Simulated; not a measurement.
# Calculated field gradients at the nuclei for GeS₂ under strain

The cell is an entry of the Crystallography Open Database (COD), relaxed with PBE at fixed cell and then changed (z compressed by 2 %, ions relaxed).

```cif
data_structure
_symmetry_space_group_name_H-M 'P 1'
_symmetry_Int_Tables_number 1
_cell_length_a 11.6648
_cell_length_b 6.7296
_cell_length_c 12.5999
_cell_angle_alpha 66.369
_cell_angle_beta 31.907
_cell_angle_gamma 81.724
_cell_volume 437.80
loop_
_atom_site_label
_atom_site_type_symbol
_atom_site_fract_x
_atom_site_fract_y
_atom_site_fract_z
_atom_site_occupancy
Ge1 Ge 0.00708 0.00708 0.99292 1
Ge2 Ge 0.25708 0.25708 0.24292 1
Ge3 Ge 0.00449 0.96947 0.27374 1
Ge4 Ge 0.96947 0.00449 0.75230 1
Ge5 Ge 0.49770 0.97626 0.28053 1
Ge6 Ge 0.97626 0.49770 0.24551 1
S7 S 0.23961 0.18340 0.91113 1
S8 S 0.18340 0.23961 0.66586 1
S9 S 0.58414 0.33887 0.06660 1
S10 S 0.33887 0.58414 0.01039 1
S11 S 0.66051 0.02446 0.30280 1
S12 S 0.02446 0.66051 0.01223 1
S13 S 0.23777 0.94720 0.22554 1
S14 S 0.94720 0.23777 0.58949 1
S15 S 0.74893 0.60605 0.50695 1
S16 S 0.60605 0.74893 0.13806 1
S17 S 0.11194 0.74305 0.64395 1
S18 S 0.74305 0.11194 0.50107 1
```

Atom numbers follow the list; atoms alike are taken as one site, whose name carries the number of the first.

Level of theory: DFT, PBE, plane waves and PAW, scalar-relativistic, 420 eV cutoff, Γ-centred 6×6×6 k-points, Fermi–Dirac smearing 0.02 eV.

V_zz is the principal component of the electric field gradient with the largest magnitude, η = (V_xx − V_yy)/V_zz and C_Q = eQV_zz/h.

73Ge: I = 9/2, Q = -196.0 mb; 33S: I = 3/2, Q = -69.40 mb. Nuclear quadrupole moments: year-2017 set (Pyykkö).

(1) Give the quadrupolar parameters of the distinct sites.

Results:

(1) 

```csv
site,atoms (order as listed),first shell,"V_xx, V_yy, V_zz (10²¹ V/m²)",η,C_Q (MHz)
Ge1,"1, 2",4 S at 2.24 Å,"1.08, 1.36, -2.44",0.11,11.6
Ge3,"3, 4, 5, 6",4 S at 2.22–2.25 Å,"0.58, 0.99, -1.57",0.26,7.44
S7,"7, 8, 9, 10","2 Ge at 2.24–2.25 Å, angle 99°","5.63, 13.24, -18.87",0.40,31.7
S11,"11, 12, 13, 14","2 Ge at 2.22–2.24 Å, angle 100°","5.90, 14.27, -20.2",0.41,33.9
S15,"15, 16, 17, 18","2 Ge at 2.23 Å, angle 100°","6.24, 12.90, -19.14",0.35,32.1
```

At S7, S11 and S15 V_zz stands upright on the plane of its two bonds (within 4°) in each case.

The database positions were far from equilibrium, so the relaxed structure may not be the compound's real one.

Run time: the run behind this (18 atoms in its input) needed 2.1 min on 4 threads of Intel Xeon Platinum 8488C (Sapphire Rapids), with a peak memory of 2.6 GiB. Command: `dft run input.yaml --threads 4 --pin off --max-ram 8192MiB --backend cpu --events-out ev --progress --plain --runs-dir out`. The host was shared, and the program was a development build.
